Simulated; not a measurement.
Structure optimisation: manganese, dhcp

All numbers below come from DFT, PBE, plane waves (420 eV) with PAW, scalar-relativistic.

k-point mesh 14×14×4, Fermi-Dirac smearing 0.05 eV, starting moments 3.00 ×4 μB. Cell and atoms relax.

Starting structure:

```
CELL_PARAMETERS angstrom
2.55179 0.00000 0.00000
-1.27589 2.20991 0.00000
0.00000 0.00000 8.33414
ATOMIC_POSITIONS crystal
Mn 0.00000 0.00000 0.00000
Mn 0.00000 0.00000 0.50000
Mn 0.33333 0.66667 0.25000
Mn 0.66667 0.33333 0.75000
```

Task: What cell does the relaxation end in?

Result: P6_3/mmc (spin ignored) with a = 2.486 Å, c = 8.031 Å (c/a = 3.231); 10.74 Å³ per atom against 11.75 at the start (-8.6 %).

Task: How much energy does the relaxation gain?

Result: 52.8 meV per atom.

Task: Which magnetic state does it end in?

Result: ferrimagnetic, largest moment 0.44 μB in the atomic sphere; moments 0.44 ×2, -0.39 ×2 μB.

Time and hardware: the PBE relaxation behind this (4 atoms in its input) needed 5.2 min (wall time) on one thread of Intel Xeon Platinum 8259CL (Skylake/Cascade Lake). The host was shared, so the time is rough. The program was a development build.
